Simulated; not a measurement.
Computed with an electronic-structure code, DFT PBE, scalar-relativistic, plane waves, PAW. All cells share a 420 eV cutoff and Γ-centred k meshes spaced about 0.3 Å⁻¹ or finer (0.25 for metals, 2π included). No spin polarisation in the final relaxations.

All energies are static (0 K, no zero-point motion). All come from trial cells, and lower structures may exist.

Problem. Which of these relaxed structures of LiZr4N3 is the lowest in energy?
A.

```
Li Zr N
1.0
     3.22339    0.00000    0.00000
    -1.61170    2.79154    0.00000
     0.00000    0.00000   13.29182
Li Zr N
1 4 3
Direct
  0.00000 0.00000 0.00000
  0.33333 0.66667 0.80069
  0.33333 0.66667 0.39447
  0.66667 0.33333 0.19931
  0.66667 0.33333 0.60553
  0.00000 0.00000 0.50000
  0.00000 0.00000 0.29030
  0.00000 0.00000 0.70970
```

B.

```
Li Zr N
1.0
     1.62505    0.93822   12.99658
    -1.62505    0.93822   12.99658
     0.00000   -1.87644   12.99658
Li Zr N
1 4 3
Direct
  0.00000 0.00000 0.00000
  0.39959 0.39959 0.39959
  0.13168 0.13168 0.13168
  0.86832 0.86832 0.86832
  0.60041 0.60041 0.60041
  0.76537 0.76537 0.76537
  0.50000 0.50000 0.50000
  0.23463 0.23463 0.23463
```

Solution. B. It has space group R-3m (No. 166); the next, A, with space group P-3m1 (No. 164), lies 56 meV/atom higher. Counting N atoms around Li and Zr (those within 1.25 times the shortest such distance or 1.15 times the sum of covalent radii; the shortest distance is added where it is long for a bond; a slash parts the counts of unlike sites), the lowest has Li 6 from 4.3 Å, Zr 3/6 and the next has Li 2 from 3.9 Å, Zr 3/6.

With atoms moved at random, R-3m and P-3m1 came back. Some types were kept out of the candidates beforehand, so the set may lack a known form.

Cost: 4 of the runs behind this (PBE cell relaxation; inputs of 8 atoms) took 25 s to 2.7 min of wall time each, on one thread of Intel Xeon 6975P-C (Granite Rapids). Launch command: `dft run input.yaml --threads 1 --pin off --max-ram 2560MiB --backend cpu --events-out ev --progress --plain --runs-dir out`. The hosts were shared, so the times are rough. The program was a development build.
